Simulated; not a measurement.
## Relaxing NaAl2

Method: DFT PBE, scalar-relativistic, plane waves, PAW. Cutoff 420 eV, Γ-centred k mesh, Gaussian smearing, no spin polarisation in the final step.

The start puts NaAl2 on the sites of a reported YCd2 cell (P-3m1, No. 164), with Na in place of Y, Al in place of Cd, at a guessed volume.

```yaml
crystal:
  lattice:
    - [4.29872, 0.00000, 0.00000]
    - [-2.14936, 3.72280, 0.00000]
    - [0.00000, 0.00000, 3.08271]
  atoms:
    - { symbol: Na, position: [0.00000, 0.00000, 0.00000] }
    - { symbol: Al, position: [0.33333, 0.66667, 0.47830] }
    - { symbol: Al, position: [0.66667, 0.33333, 0.52170] }
```

Cell and atoms relax at zero pressure; the relaxation can't lower the symmetry of the start. After a coarse first stage the cell is made exact in the group found at 0.06 Å.

The zero of energy is the elements' standard structures at the same level; no fitted shifts are applied.

(1) What does it relax into?

(2) What are its volume, energy, density and gap?

## Answers

(1) It ends in P6/mmm (No. 191). Conventional cell: a = 4.696 Å, c = 3.329 Å. Na is coordinated by 12 Al at 3.18 Å and 2 Na at 3.33 Å; Al has 3 Al at 2.71 Å, 6 Na at 3.18 Å and 2 Al at 3.33 Å.

Space group P6/mmm (No. 191). a = 4.696 Å, b = 4.696 Å, c = 3.329 Å, α = 90.00°, β = 90.00°, γ = 120.00°
```tsv
atom	site	symmetry	x	y	z
Na	1a	6/mmm	0.0000	0.0000	0.0000
Al	2d	-6m2	0.3333	0.6667	0.5000
```

(2) The volume per atom is 21.19 Å³ and the density is 2.01 g/cm³. The energy over the elements is 0.13 eV/atom. The gap on the 12×12×14 mesh is 0 eV (a metal).

The final run used a 12×12×14 mesh on its 3-atom cell and 0.10 eV smearing. For metals, differences of a few meV/atom aren't resolved. Symmetry constrained the relaxation, so the result can be a saddle point. The steps took of the order of 50 core-seconds in all.

Cost: 3 runs of about 0.81 core-minutes in all, on Arm Neoverse V1 (shared hosts).